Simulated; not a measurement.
# Tl2O: the cost of one run

Computed with an electronic-structure code (DFT PBE, scalar-relativistic, plane waves, PAW, unless a step's input says otherwise).

2 further runs of the same task are left out: 2 that didn't finish.

### 1 The structure to begin with

Symmetry: R-3m, No. 166, trigonal system. The conventional cell has a = 3.516 Å, b = 3.516 Å, c = 37.840 Å, α = 90.00°, β = 90.00°, γ = 120.00°. Tl (site symmetry 3m) is surrounded by 3 O at 2.54 Å. Tl (site symmetry 3m) is surrounded by 3 O at 2.52 Å. O (site symmetry 3m) has 6 Tl at 2.52 to 2.54 Å as nearest neighbours.

As a file:

```xyz
6
Lattice="1.7580 1.0150 12.6133 -1.7580 1.0150 12.6133 0.0000 -2.0300 12.6133" Properties=species:S:1:pos:R:3 pbc="T T T"
Tl    0.0000    0.0000   10.9736
Tl    0.0000    0.0000   26.8664
Tl    0.0000    0.0000    4.6543
Tl    0.0000    0.0000   33.1857
O     0.0000    0.0000   15.7793
O     0.0000    0.0000   22.0607
```

Source of the structure: the Crystallography Open Database.

(A quick probe on a coarse mesh, which set the mesh and smearing, is not shown.)

### 3 Relaxing cell and atoms

File input.yaml:

```yaml
crystal:
  lattice:
    - [1.7579989178, 1.0149811484, 12.6133304986]
    - [-1.7579989178, 1.0149811484, 12.6133304986]
    - [0.0, -2.0299622968, 12.6133304986]
  atoms:
    - { symbol: Tl, position: [0.29, 0.29, 0.29] }
    - { symbol: Tl, position: [0.71, 0.71, 0.71] }
    - { symbol: Tl, position: [0.123, 0.123, 0.123] }
    - { symbol: Tl, position: [0.877, 0.877, 0.877] }
    - { symbol: O, position: [0.417, 0.417, 0.417] }
    - { symbol: O, position: [0.583, 0.583, 0.583] }
basis:
  ecutwfc: 420
kpoints:
  mp_grid: { grid: [12, 12, 12] }
hamiltonian:
  xc: pbe
scf:
  occupations: { method: gaussian, width: 0.02 }
output:
  forces: true
  stress: true
  eigenvalues: true
relax:
  adjacent_minimum: "off"
  f_tol: 0.005
  max_steps: 80
  cell: { stress_tol: 0.05 }
```

Command:

```console
> dft run input.yaml --threads 4 --pin off --max-ram 10240MiB --backend cpu --events-out ev --progress --plain --runs-dir out
```

What time and memory should one allow on 4 threads of Arm Neoverse V1, shared host?

About 2.4 min, with a peak of 1 GiB.
